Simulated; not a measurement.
All numbers below come from an electronic-structure code, DFT PBE, scalar-relativistic, plane waves, PAW. Settings: cutoff 420 eV, Γ-centred meshes spaced at most about 0.3 Å⁻¹, and about 0.25 Å⁻¹ or finer for metals (2π included), Gaussian smearing. No spin polarisation.

These are static total energies at zero pressure.

Question: Which of these relaxed structures of Pt2F is the lowest in energy?
1. Space group R3m (No. 160), trigonal, a = 2.756 Å, c = 19.153 Å. Around Pt on its first site lie 3 F at 2.56 Å and 9 Pt at 2.76–2.80 Å; around Pt on its second site lie 3 F at 2.62 Å and 9 Pt at 2.76–2.80 Å; F is surrounded by 6 Pt at 2.56–2.62 Å and 6 F at 2.76 Å.
2. Space group I4/mmm (No. 139), tetragonal, a = 3.625 Å, c = 6.941 Å. Pt is surrounded by 1 F at 2.15 Å and 5 Pt at 2.63–2.70 Å; F has 2 Pt at 2.15 Å.
3. Space group Fm-3m (No. 225), cubic, a = 5.705 Å. Around Pt lie 4 F at 2.47 Å and 6 Pt at 2.85 Å; around F lie 8 Pt at 2.47 Å.
4. Space group P6/mmm (No. 191), hexagonal, a = 4.428 Å, c = 2.638 Å. Around Pt lie 5 Pt at 2.56–2.64 Å and 6 F at 2.88 Å; F is surrounded by 2 F at 2.64 Å and 12 Pt at 2.88 Å (long against covalent radii, as for large ions).

Answer: 1. The next of these, cell 2, lies 120 meV/atom higher. Forms: cell 1 anti-3R molybdenite type, R3m; cell 2 I4/mmm; cell 4 P6/mmm; cell 3 anti-fluorite type, Fm-3m. Counting F atoms around Pt (those within 1.25 times the shortest such distance or 1.15 times the sum of covalent radii, 1.27 where that leaves under three; the shortest distance is added where it exceeds 1.18 times the sum of covalent radii): cell 1 has Pt 3 from 2.6 Å; cell 2 has Pt 1; cell 4 has Pt 6 from 2.9 Å; cell 3 has Pt 4 from 2.5 Å. All come from invented guesses.

These runs have no spin–orbit coupling, which can matter for Pt. In R3m, I4/mmm, P6/mmm, Fm-3m an odd number of electrons in the primitive cell allows no gap without spin; a larger cell or a magnetic state could open one. A magnetic state wasn't ruled out in cells without spin, among them R3m, I4/mmm, P6/mmm, Fm-3m. Cells relaxed within their symmetry can be saddle points. Some candidate types were left out of the draw beforehand, so a known form may be missing.
